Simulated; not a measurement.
A crystal relaxed with r2SCAN in a PAW code has space group Amm2 (No. 38) and a = 4.364 Å, b = 8.723 Å, c = 12.322 Å.

```json
{"atom": "Al", "site": "2a", "x": "0.0000", "y": "0.5000", "z": "0.5001"}
{"atom": "Al", "site": "4e", "x": "0.5000", "y": "0.2505", "z": "0.7500"}
{"atom": "Ga", "site": "2a", "x": "0.0000", "y": "0.5000", "z": "0.0000"}
{"atom": "Xx", "site": "2b", "x": "0.5000", "y": "0.5000", "z": "0.6249"}
{"atom": "Xx", "site": "4d", "x": "0.0000", "y": "0.2505", "z": "0.8752"}
{"atom": "Xx", "site": "2b", "x": "0.5000", "y": "0.5000", "z": "0.1246"}
```

r2SCAN gives a direct gap of 0.84 eV at Γ. With HSE06 the gap is 1.18 eV and direct, at Γ. With PBE the gap is 0.52 eV and direct, at Γ. Meshes: r2SCAN 6×4×4, HSE06 4×2×2, PBE 6×4×4.

Problem. Which element is Xx?
A. Sb
B. As
C. N
D. Bi

Solution. A. Xx is Sb: Al3GaSb4 as one 8-atom ordering (Amm2) on the zincblende lattice. Al is surrounded by 4 Sb at 2.67 Å; Al is surrounded by 4 Sb at 2.67–2.68 Å; Ga is surrounded by 4 Sb at 2.66–2.67 Å; Sb is surrounded by 4 Al at 2.67 Å; Sb is surrounded by 1 Ga at 2.66 Å and 3 Al at 2.67 Å; Sb is surrounded by 2 Ga at 2.67 Å and 2 Al at 2.68 Å.

No spin polarisation and no zero-point or thermal motion; the cell was built from a prototype and may be hypothetical.

Spin-orbit coupling is left out, which matters wherever the heavy atoms make up the band edges.

The meshes of the hybrids are coarse, so their gaps aren't converged to the digits shown.

Time and hardware: 6 timed runs behind this (inputs of 8 atoms) needed 18 s to 1.9 min of wall time each (median 54 s), on 4 threads of Arm Neoverse V2. For example: r2SCAN single point, 18 s; PBE band structure, 20 s; PBE relaxation, 29 s; r2SCAN relaxation, 79 s; HSE06 single point, 1.9 min. Each time covers all that its run computed. The hosts were shared with other jobs. The program was a development build.
